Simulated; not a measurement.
The calculation used an electronic-structure code, DFT PBE, scalar-relativistic, plane waves, PAW. All cells share a 420 eV cutoff and Γ-centred k meshes spaced at most about 0.3 Å⁻¹ (about 0.25 or finer for metals, 2π included). No spin polarisation.

All energies are static (0 K, no zero-point motion).

**Question.** Order these relaxed structures of GeCl5 by energy, lowest first, with the energy over the lowest of them.
A.

```
Ge Cl
1.0
     7.93649    0.00000    0.00000
    -3.96824    6.87320    0.00000
     0.00000    0.00000   10.64886
Ge Cl
2 10
Direct
  0.33333 0.66667 0.27686
  0.66667 0.33333 0.72314
  0.00000 0.00000 0.09405
  0.00000 0.00000 0.90595
  0.04008 0.52004 0.20958
  0.47996 0.52004 0.20958
  0.47996 0.95992 0.20958
  0.33333 0.66667 0.47758
  0.52004 0.04008 0.79042
  0.95992 0.47996 0.79042
  0.52004 0.47996 0.79042
  0.66667 0.33333 0.52241
```

B.

```
Ge Cl
1.0
     7.78275    0.00000    0.00000
    -3.89137    6.74006    0.00000
     0.00000    0.00000    8.64518
Ge Cl
2 10
Direct
  0.33333 0.66667 0.25000
  0.66667 0.33333 0.75000
  0.65741 0.82871 0.25000
  0.17130 0.34259 0.25000
  0.17130 0.82871 0.25000
  0.33333 0.66667 0.51766
  0.33333 0.66667 0.98234
  0.82871 0.65741 0.75000
  0.82871 0.17130 0.75000
  0.34259 0.17130 0.75000
  0.66667 0.33333 0.48234
  0.66667 0.33333 0.01766
```

C.

```
Ge Cl
1.0
     3.73089    0.00000    0.00000
    -1.86544    3.23104    0.00000
     0.00000    0.00000   14.10604
Ge Cl
1 5
Direct
  0.00000 0.00000 0.00000
  0.66667 0.33333 0.11738
  0.00000 0.00000 0.37003
  0.66667 0.33333 0.50000
  0.00000 0.00000 0.62997
  0.66667 0.33333 0.88262
```

**Answer.** A (0 meV/atom), B (271 meV/atom), C (886 meV/atom). Forms: A P-3m1; B P6_3/mmc; C P-6m2. Counting Cl atoms around Ge (those within 1.25 times the shortest such distance or 1.15 times the sum of covalent radii, 1.27 where that leaves under three; the shortest distance is added where it exceeds 1.18 times the sum of covalent radii): A has Ge 4; B has Ge 5; C has Ge 6 from 2.7 Å. A holds Cl–Cl pairs (shortest 2.00 Å) (bonds between like non-metal atoms; other contacts aren't counted). All come from invented guesses.

Weakly bound directions are ill-defined at this level, which has no dispersion term (P-3m1, P6_3/mmc, P-6m2), and this can change margins and order among such cells. In P-6m2 an odd number of electrons in the primitive cell allows no gap without spin; a larger cell or a magnetic state could open one. A magnetic state wasn't ruled out in cells without spin, among them P-6m2. Cells relaxed within their symmetry can be saddle points. Some structure types and database cells were kept out of the candidates from the start, so a known form may be missing.
